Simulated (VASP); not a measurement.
A run of VASP 6.6.1 is set up as follows.

INCAR

```
SYSTEM = Ag
  ALGO = Normal
  EDIFF = 1E-7
  EDIFFG = -0.005
  ENCUT = 320
  IBRION = 2
  ISIF = 2
  ISMEAR = -1
  LASPH = .True.
  LCHARG = .False.
  LREAL = .False.
  LWAVE = .False.
  NELM = 80
  NSW = 40
  PREC = Accurate
  SIGMA = 0.05
```

File KPOINTS:

```
k-points
0
Gamma
  5 5 5
  0 0 0
```

File POSCAR:

```
Ag
1.0
    8.0080000000      0.0000000000      0.0000000000
    0.0000000000      8.0080000000      0.0000000000
    0.0000000000      0.0000000000      8.0080000000
Ag
31
Direct
    0.0000000000      0.0000000000      0.5000000000
    0.0000000000      0.5000000000      0.0000000000
    0.0000000000      0.5000000000      0.5000000000
    0.5000000000      0.0000000000      0.0000000000
    0.5000000000      0.0000000000      0.5000000000
    0.5000000000      0.5000000000      0.0000000000
    0.5000000000      0.5000000000      0.5000000000
    0.0000000000      0.2500000000      0.2500000000
    0.0000000000      0.2500000000      0.7500000000
    0.0000000000      0.7500000000      0.2500000000
    0.0000000000      0.7500000000      0.7500000000
    0.5000000000      0.2500000000      0.2500000000
    0.5000000000      0.2500000000      0.7500000000
    0.5000000000      0.7500000000      0.2500000000
    0.5000000000      0.7500000000      0.7500000000
    0.2500000000      0.0000000000      0.2500000000
    0.2500000000      0.0000000000      0.7500000000
    0.2500000000      0.5000000000      0.2500000000
    0.2500000000      0.5000000000      0.7500000000
    0.7500000000      0.0000000000      0.2500000000
    0.7500000000      0.0000000000      0.7500000000
    0.7500000000      0.5000000000      0.2500000000
    0.7500000000      0.5000000000      0.7500000000
    0.2500000000      0.2500000000      0.0000000000
    0.2500000000      0.2500000000      0.5000000000
    0.2500000000      0.7500000000      0.0000000000
    0.2500000000      0.7500000000      0.5000000000
    0.7500000000      0.2500000000      0.0000000000
    0.7500000000      0.2500000000      0.5000000000
    0.7500000000      0.7500000000      0.0000000000
    0.7500000000      0.7500000000      0.5000000000
```

Potentials or basis: VASP PAW LDA potentials, release 64 (Ag).

Launch:

```console
$ cat potpaw_LDA.64/Ag/POTCAR > POTCAR
$ mpirun -np 1 vasp_std > vasp.out
```

(1) What does it give for the energy gained by relaxing?

(2) What does it give for the band gap on the k mesh?

## Answers

(1) 1.5 meV/atom.

(2) none (metal or under the smearing width).

The LDA relaxation behind this (31 atoms in its input) took 37 min of wall time on one MPI rank of Intel Xeon Platinum 8559C (Emerald Rapids). The host was shared with other jobs.
